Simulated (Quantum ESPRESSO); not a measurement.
## AlRu under changes of volume

One of the cells (15.709 Å³/atom); the others are scaled copies at fixed shape and fractional positions:

```xyz
2
Lattice="2.8507 0.0000 0.0000 0.0000 2.8507 0.0000 0.0000 0.0000 3.8660" Properties=species:S:1:pos:R:3 pbc="T T T"
Al    1.4254    1.4254    1.9330
Ru    0.0000    0.0000    0.0000
```

The cell was built by a generator and needn't be a form met in nature.

```yaml
Program: Quantum ESPRESSO 7.5
Functional: PBE
Potentials_or_basis: SSSP 1.3 efficiency PBE
Cutoff: 816 eV
Density_cutoff: 5987 eV
k_mesh: 9 × 9 × 7
Occupations: fermi-dirac, width 0.05 eV
Spin: no spin polarisation
```

```tsv
volume (Å³/atom)	energy over the lowest point (meV/atom)	pressure (GPa)
14.766	0.00	-9.2
15.080	20.99	-12.2
15.395	47.59	-14.9
15.709	?	?
16.023	115.06	-19.3
16.337	154.81	-21.1
16.651	197.92	-22.7
```

Task: What does the run at 15.709 Å³/atom give?

Result: Energy over the lowest point 79.15 meV/atom; pressure -17.2 GPa.

Worked out: A Birch-Murnaghan fit of order 3 (a polynomial in V^(-2/3)) to the other rows has no minimum within the range. It gives 79.15 meV/atom at 15.709 Å³/atom, against the run's 79.15, and -dE/dV = -17.3 GPa, against -17.2.

Energies are extrapolated to zero smearing.

Run times: 7 timed runs behind this (PBE single point; inputs of 2 atoms) took 27 to 33 s of wall time each (median 32 s), on one thread of Arm Neoverse V1. Launch command: `OMP_NUM_THREADS=1 pw.x -in pw.in > pw.out`. The hosts were shared with other jobs.
